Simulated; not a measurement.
input.yaml

```yaml
crystal:
  lattice:
    - [2.6725122348, 0.0, 0.0]
    - [0.0, 2.6725122348, 0.0]
    - [0.0, 0.0, 2.6725122348]
  atoms:
    - { symbol: Pt, position: [0.0, 0.0, 0.0] }
hamiltonian:
  xc: revpbe
  pseudopotentials:
    kind: paw
    paw:
      Pt: "pseudopotentials/Pt.paw"
basis:
  ecutwfc: 420
  fft_grid_basis: typed
kpoints:
  mp_grid: { grid: [13, 13, 13], shift: [0, 0, 0] }
magnetization:
  spin_polarized: false
scf:
  occupations: { method: fermi_dirac, width: 0.1 }
  lower_state_search: "off"
output:
  stress: true
  write_density: true
  write_potential: true
  elf: true
  volumetric_format: npy
```

and its output:

```
Engine: dft, aarch64-unknown-linux-gnu
Pseudopotentials: kind: paw
Pseudopotential: Pt, paw, valence charge 18, recommended cutoff 420 eV (normal) 
Functional definition: revPBE
  parameter kappa = 1.245
  parameter beta = 0.06672455060314922
  exchange = pbe_x(kappa = kappa, mu = beta*pi^2/3)
  correlation = pbe_c(beta = beta)
Crystal: 1 atoms, lattice volume = 19.088 Å³
Basis set: ecut = 420 eV, 365 PW (Γ)
Bands: 13, of which v1, the nominal top of the filled ones, is band 9 counted from 1 (8 counted from 0)
Symmetry: 48 space group operations
Space group: Pm-3m (ITA 221), of the structure as read, at distance tolerance 2.7e-5 Å
k-points: 84 of 2197
Non-local potential: Pt, projectors of the file, l = 0: 3, l = 1: 2, l = 2: 2, l = 3: 1
PAW form: soft (Blöchl's): semilocal exchange-correlation on the pseudo side does not see the compensation charge
PAW frozen core: Pt, regenerated for the run's functional, and the local potential with it (the file was generated under x = pbe(κ = 0.804, μ = 0.2195149727645171), c = pbe(β = 0.06672455060314922))
PAW one-centre angular grid: Pt, 590 points (default); XC on 64 Gauss nodes
Initial density: superposition of atomic densities (neutral atoms: chi_scale 0, normalization atom), corrected by the library's trained network
Initial wavefunctions: pseudopotential atomic-orbital guess
Functional: x = revpbe(κ = 1.245, μ = 0.2195149727645171), c = pbe(β = 0.06672455060314922)
SCF iter   1: F=—  HF=-12532.399205 eV  |F-HF|=—  |Δ(HF+E_count)|=         —  Δρ=5.48e-3  dr2=1.35e-3  ethr=1.77e-3  ⟨swp⟩=4.8  Hψ=5720  notcnv=0
SCF iter   2: F=—  HF=-12532.399777 eV  |F-HF|=—  |Δ(HF+E_count)|=   5.72e-4  Δρ=2.85e-3  dr2=3.88e-4  ethr=7.48e-6  ⟨swp⟩=2.1  Hψ=2149  notcnv=0
SCF iter   3: F=—  HF=-12532.399881 eV  |F-HF|=—  |Δ(HF+E_count)|=   1.05e-4  Δρ=6.13e-4  dr2=6.68e-5  ethr=2.15e-6  ⟨swp⟩=2.2  Hψ=1311  notcnv=0
SCF iter   4: F=—  HF=-12532.399868 eV  |F-HF|=—  |Δ(HF+E_count)|=   1.34e-5  Δρ=1.50e-4  dr2=2.35e-6  ethr=3.71e-7  ⟨swp⟩=2.1  Hψ=1546  notcnv=0
iter 5 did not close the SCF: its close was put off for the readings that it lacked (scf_convergence_deferred on its scf_iter line)
SCF iter   5: F=-12532.399870 eV  HF=-12532.399870 eV  |F-HF|=1.79e-8  |Δ(HF+E_count)|=   2.00e-6  Δρ=2.33e-5  dr2=2.55e-8  ethr=1.30e-8  ⟨swp⟩=2.2  Hψ=1458  notcnv=0
SCF iter   6: F=-12532.399870 eV  HF=-12532.399870 eV  |F-HF|=9.19e-10  |Δ(HF+E_count)|=   1.95e-8  Δρ=4.78e-6  dr2=1.39e-9  ethr=1.41e-10  ⟨swp⟩=5.0  Hψ=5529  notcnv=0
SCF 1 converged in 6 iterations: F = -12532.399870 eV  dr2 = 1.39e-9
SCF converged after 6 iterations
Free energy (F): -12532.399870 eV
Harris-Foulkes:  -12532.399870 eV  (|F-HF|=9.19e-10)
Internal energy: -12532.354164 eV  (E = F + TS)
E sigma→0 (E₀):  -12532.377017 eV
Entropy (-TS):   -0.045706 eV (-45.706 meV/atom)
Fermi energy:    17.059820 eV
--- Per-component energies (eV) ---
  E_band       = -229.342913
  E_kinetic    = 636.068790
  E_local      = -1858.392558  (includes V_loc(G=0)·N_el)
  E_nonlocal   = 199.920611
  E_hartree    = 691.443050
  E_xc         = -260.772739
  E_vxc        = -301.063534  (∫ρ·V_xc dr)
  E_paw        = -9464.016646  (= ΣΔE_a)
  E_vpaw       = -288.762901  (= ΣTr[D̂ρ^β])
  E_aug_tail   = 0.000189  (compensation charges beyond the density's cutoff)
  E_ewald      = -2476.577851
  E_core_change = -0.027013  (= ΣΔE_core)
  E_smearing   = -0.045706  (= −TS)
  E_closure    = -0.000000  (closes the sum)
  Σ components = -12532.399870   (vs F -12532.399870, Δ=0.00e0)
--- Stress (GPa, compression-positive) ---
       -6.070386       0.000000       0.000000
        0.000000      -6.070386       0.000000
        0.000000       0.000000      -6.070386
  P = ⅓ Tr σ = -6.0704 GPa (-60.704 kbar)
--- Band table (eV; the first three rows and the last of 84) ---
  k-point 0: bands = ["-80.8409", "-34.8951", "-34.8951", "-34.8951", "9.1565", "11.8413", "11.8413", "17.2703", "17.2703", "17.2703", "31.9159", "31.9159", "31.9159"]
  k-point 1: bands = ["-80.8398", "-34.9167", "-34.8934", "-34.8934", "9.3149", "11.8695", "11.9781", "17.1368", "17.1368", "17.2808", "30.7957", "32.1915", "32.1915"]
  k-point 2: bands = ["-80.8368", "-34.9765", "-34.8886", "-34.8886", "9.7459", "11.9486", "12.4060", "16.7855", "16.7855", "17.3100", "28.6746", "32.9564", "32.9564"]
  k-point 83: bands = ["-80.7855", "-35.1858", "-35.1854", "-35.1854", "12.6608", "12.7103", "12.7103", "18.6603", "18.6603", "25.7995", "26.9033", "26.9033", "27.3564"]
```

Time and hardware: the revPBE equation of state behind this needed 1 s of wall time on 2 threads (processor not recorded). The program was a development build.
